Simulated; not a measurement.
## Band gap by rung: wurtzite alloy of ZnO and MgO (36 of 96 Zn sites exchanged), 192 atoms

Calculated with an electronic-structure code (PAW, plane waves). The quasirandom cell (share of MgO: 0.375) was relaxed with PBEsol at the single k point (½, ½, ½) (cell lengths and atoms (angles held); 18 s on NVIDIA GB300): a = 12.972 Å, b = 16.891 Å, c = 10.356 Å, α = 90.00°, β = 90.00°, γ = 90.00°. Gaps are single points on those atoms at Γ of the supercell, for fixed nuclei.

Measured:

- Zn0.63Mg0.37O: 4.6 eV, temperature not stated; band gap of film, x = 0.37 (Electrical barriers and their elimination by tuning (Zn,Mg)O composition in Cu(In,Ga)S2: Systematic approach to achieve over 14% power conversion efficiency, 2022)

Problem. Estimate the gaps by PBE, r²SCAN, HSE06, their order, and how far each misses.

Solution. By rung:

```tsv
level of theory	gap (eV)	less 4.60 eV measured	wall time, shared host
PBE	1.64	-2.96	9.9 s on NVIDIA GB300
r²SCAN	2.12	-2.48	16 s on NVIDIA GB300
HSE06	3.37	-1.23	4 min on NVIDIA GB300
```

HSE06: nearest, off by 1.23 eV. Films of this composition can hold two phases, and the source doesn't settle which was measured.

Temperature, zero-point motion and excitons are missing from all rungs, the cell holds one arrangement of the atoms, and its composition can differ a little from the sample's, whose structure and strain the source doesn't always state; a miss isn't the functional's alone.
